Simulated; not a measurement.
# Relaxation: LaFeO$_{3}$

Run with:

```bash
dft run input.yaml --threads 2 --pin off --max-ram 4096MiB --backend cpu --events-out ev --progress --plain --runs-dir out
```

Input:

```yaml
crystal:
  lattice:
    - [4.0220569, 0.0, 0.0]
    - [0.0, 4.0220569, 0.0]
    - [0.0, 0.0, 4.0220569]
  atoms:
    - { symbol: Fe, position: [0.0, 0.0, 0.0], spin: 5.0 }
    - { symbol: O, position: [0.5, 0.0, 0.0] }
    - { symbol: O, position: [0.0, 0.5, 0.0] }
    - { symbol: O, position: [0.0, 0.0, 0.5] }
    - { symbol: La, position: [0.5, 0.5, 0.5] }
kpoints:
  mp_grid: { grid: [6, 6, 6], shift: [0, 0, 0] }
magnetization:
  spin_polarized: true
scf:
  occupations: { method: fermi_dirac, width: 0.0231 }
  lower_state_search: "off"
hamiltonian:
  pseudopotentials: { kind: paw }
  xc: pbe
basis:
  ecutwfc: 420
  fft_grid_basis: typed
relax:
  max_steps: 80
  cell: { p_target: 20.0 }
  f_tol: 0.03
output:
  forces: true
  stress: true
  eigenvalues: true
  bader: true
  populations: true
  elf: true
  write_potential: true
  volumetric_format: npy
  dos:
    e_range: [-12, 8]
    de: 0.05
    projected: { site_lists: { Fe: [Fe], La: [La], O: [O] } }
  write_density: true
checkpoint:
  read: saved_state
```

Origin of the cell: a known structure type with other elements, at an estimated volume, so it need not be a known compound.

The saved state is a converged single point of the same cell. Its moments changed on the way.

Steps («new basis» is an SCF on plane waves selected anew at the same cell):

```
step  ΔH (meV/atom)  max force component (eV/Å)  P (GPa)  volume (Å³)  SCF iterations   step was
   1            0.0                       0.000   -14.49        65.06              15   accepted
   2         -288.5                       0.000     7.19        56.01              11   accepted
   3         -319.9                       0.000    23.60        51.76              40   accepted
   4         -320.5                       0.000    18.92        52.63               7   accepted
   5         -320.8                       0.000    20.05        52.42               5   accepted
   6         -317.0                       0.000    19.41        52.42               9  new basis
   7         -317.1                       0.000    20.02        52.30               4   accepted
   8         -317.0                       0.000    20.00        52.30               6  new basis
```

The starting structure.

Space group Pm-3m (No. 221); the run's cell has a = 4.022 Å, b = 4.022 Å, c = 4.022 Å, α = 90.00°, β = 90.00°, γ = 90.00°. Shortest distances: Fe–O 2.01 Å, O–O 2.84 Å, La–O 2.84 Å, Fe–La 3.48 Å.

The relaxed structure.

Space group Pm-3m (No. 221); the run's cell has a = 3.740 Å, b = 3.740 Å, c = 3.740 Å, α = 90.00°, β = 90.00°, γ = 90.00°. Shortest distances: Fe–O 1.87 Å, O–O 2.64 Å, La–O 2.64 Å, Fe–La 3.24 Å.

```
CELL_PARAMETERS angstrom
3.73974 0.00000 0.00000
0.00000 3.73974 0.00000
0.00000 0.00000 3.73974
ATOMIC_POSITIONS crystal
Fe 0.00000 0.00000 0.00000
O 0.50000 0.00000 0.00000
O 0.00000 0.50000 0.00000
O 0.00000 0.00000 0.50000
La 0.50000 0.50000 0.50000
```

| Property | Result |
| --- | --- |
| Enthalpy lowered by | 317.0 meV/atom |
| Volume change | -19.61 % |
| Final pressure | 20.00 GPa |
| Relaxation steps listed | 8 |
| Gap on the mesh | none (metal) |
| Site moments at the end (small spheres, which read low) | Fe1 +2.1 μB |
| Total moment | 2.50 μB |

Caveats: no spin-orbit coupling, though heavy elements are present; the relaxation held the start's symmetry, so the end may be a saddle point; the program can leave such a cell on a higher state.

It ran for 100 s on 2 threads of Arm Neoverse N1 (shared host), peak memory 0.51 GiB, from a saved density.
